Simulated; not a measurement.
## SmO (CsCl-type structure)

Method: r²SCAN, scalar-relativistic; collinear spin; PAW, 500 eV, 12×12×12 k-mesh, Gaussian smearing of 0.05 eV. The datasets are the program's generated set soft_2.

```cif
data_structure
_symmetry_space_group_name_H-M 'P 1'
_symmetry_Int_Tables_number 1
_cell_length_a 3.0533
_cell_length_b 3.0533
_cell_length_c 3.0533
_cell_angle_alpha 90.000
_cell_angle_beta 90.000
_cell_angle_gamma 90.000
_cell_volume 28.47
loop_
_atom_site_label
_atom_site_type_symbol
_atom_site_fract_x
_atom_site_fract_y
_atom_site_fract_z
_atom_site_occupancy
Sm1 Sm 0.00000 0.00000 0.00000 1
O1 O 0.50000 0.50000 0.50000 1
```

This is a trial structure; measured cells of the compound in the Crystallography Open Database are in space group Fm-3m (rock salt).

Magnetic state: ferromagnetic, site spin moments Sm 5.70; O -0.07 μB.

Question: Which orbitals carry the states at the Fermi level, and how many states are there?

Answer: Within 0.1 eV of it: Sm 4f 92 % (shares among the projected shells; no valence p shell of Sm is among them). The Fermi level sits on a steep edge: the density of states is 2.8, 0.9 and 0.6 states/eV per cell at −0.1, 0 and +0.1 eV.

Density of states (tetrahedra, averaged over 0.4 eV; states/eV per cell of 2 atoms; energy in eV from the Fermi level):

| E (eV) | DOS |
| --- | --- |
| -5.65 | 1.9 |
| -5.25 | 2.7 |
| -4.85 | 2.0 |
| -4.45 | 2.3 |
| -4.05 | 4.1 |
| -3.65 | 0.6 |
| -3.25 | 0.0 |
| -2.85 | 0.0 |
| -2.45 | 0.0 |
| -2.05 | 0.0 |
| -1.65 | 0.7 |
| -1.25 | 6.9 |
| -0.85 | 0.7 |
| -0.45 | 5.3 |
| -0.05 | 1.6 |
| 0.35 | 0.6 |
| 0.75 | 2.9 |
| 1.15 | 0.7 |
| 1.55 | 0.6 |
| 1.95 | 0.6 |
| 2.35 | 1.0 |
| 2.75 | 1.0 |
| 3.15 | 1.2 |
| 3.55 | 1.8 |
| 3.95 | 4.0 |
| 4.35 | 5.4 |
| 4.75 | 6.0 |
| 5.15 | 5.2 |

Formal charges Sm²⁺, O²⁻ leave Sm²⁺ with an open 4f⁶ shell. The run still finds no gap: within 0.1 eV of the Fermi level the projected states are 92 % Sm 4f.

Without a U or exact exchange the f states pile up at the Fermi level, so the metal found here may be the functional's error. Scalar-relativistic only: spin–orbit splittings of the heavy atoms' levels are missing. The run wasn't fully tested for a lower electronic state. Site moments are of spin, integrated over atomic spheres. For an f⁶ shell, the formal count of Sm here, Hund's rules give L = S = 3 and J = 0, a non-magnetic ion. Spin-polarised DFT, with or without U, favours a large spin moment instead, a known failure, so moments and magnetic energies here aren't predictions. The moments were started parallel, and the real magnetic order may be another.

A lower state of the open shells can't be excluded, and forces and pressures are less sure for it.

The run behind this (2 atoms in its input, 2 SCF iterations) took 20 s (wall time) on 2 threads of Arm Neoverse V2, with a peak memory of 0.49 GiB. The command was `dft run input.yaml --threads 2 --pin off --max-ram 2662MiB --backend cpu --events-out ev --progress --plain --runs-dir out`. The host was shared, and the program was a development build.
